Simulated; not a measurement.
**delafossite-structured CoAgO2**

Level of theory: DFT, PBEsol, scalar-relativistic, collinear spin; plane waves to 420 eV with PAW datasets, 12×12×12 k-mesh, Gaussian smearing of 0.05 eV. The datasets are the program's generated set soft_2.

```xyz
4
Lattice="1.4213 0.8206 6.1224 -1.4213 0.8206 6.1224 0.0000 -1.6412 6.1224" Properties=species:S:1:pos:R:3 pbc="T T T"
Ag    0.0000    0.0000    0.0000
Co    0.0000    0.0000    9.1836
O     0.0000    0.0000    2.1154
O     0.0000    0.0000   16.2518
```

This is a trial structure made by placing the elements on a prototype's sites, so it needn't be the stable form.

Magnetic state: non-magnetic, site spin moments none.

Cell and atoms are those of this level's equilibrium.

Path: Γ–T–H2 | H0–L–Γ–S0 | S2–F–Γ, with Γ = (0.000, 0.000, 0.000), T = (0.500, 0.500, 0.500), H2 = (0.821, 0.179, 0.500), H0 = (0.500, -0.179, 0.179), L = (0.500, 0.000, 0.000), S0 = (0.339, -0.339, 0.000), S2 = (0.661, 0.000, 0.339), F = (0.500, 0.000, 0.500) in reciprocal vectors of the calculation's cell.

Problem. Is it a metal or an insulator, and if it has a gap, where are the band edges on this path?

Solution. An insulator with a gap of 0.30 eV on the path, the valence band topping between T and H2 and the conduction band bottoming between F and Γ; the smallest direct gap is 0.52 eV.

Bands as a text map, energy in eV from the Fermi level (dashes), each leg drawn with the same width, + spin up, o spin down, # both:
```
  4.86 |     #  #                                              
  4.57 |      ##                                               
  4.29 |                  #                       #            
  4.00 |                                                       
  3.71 |             #     #                 #     #           
  3.43 |                                                       
  3.14 |                                            #          
  2.86 |           ##       #               #            #     
  2.57 |         ##          #                       #  # #    
  2.29 |####    #             ###     ### ##          ##   # ##
  2.00 |    ######            ########  ##           ######### 
  1.71 |    ##  # #  #      ##    ###    #        ######       
  1.43 |####       ##############   ###############          ##
  1.14 |         #  #            ###         #              #  
  0.86 |          #                        ##           #  #   
  0.57 |           #                                           
  0.29 |                                                 ##    
  0.00 |-----------------------------------------#-------------
 -0.29 |     ######  #######                ##### ###### ##    
 -0.57 |   ##      #####   #########      #### #####    ####   
 -0.86 |  #      ####         ###  ##     ####     ######   #  
 -1.14 |##      #    ######################   #####      ######
 -1.43 |########            #####     ###                     #
 -1.71 |            #     ##                                   
 -2.00 |     ###     #####                   ########          
 -2.29 |  ###   #  #             #          #        ####      
 -2.57 |##       #             #      ###              # #    #
 -2.86 |         #           ######  #     #         ## # #  # 
        Γ      T      HH       L       Γ       SS      F      Γ
```

The starting moments died out; a magnetic state reached from other starts isn't excluded.

The run behind this (4 atoms in its input, 2 SCF iterations) took 30 s (wall time) on 4 threads (processor not recorded). The program was a development build.
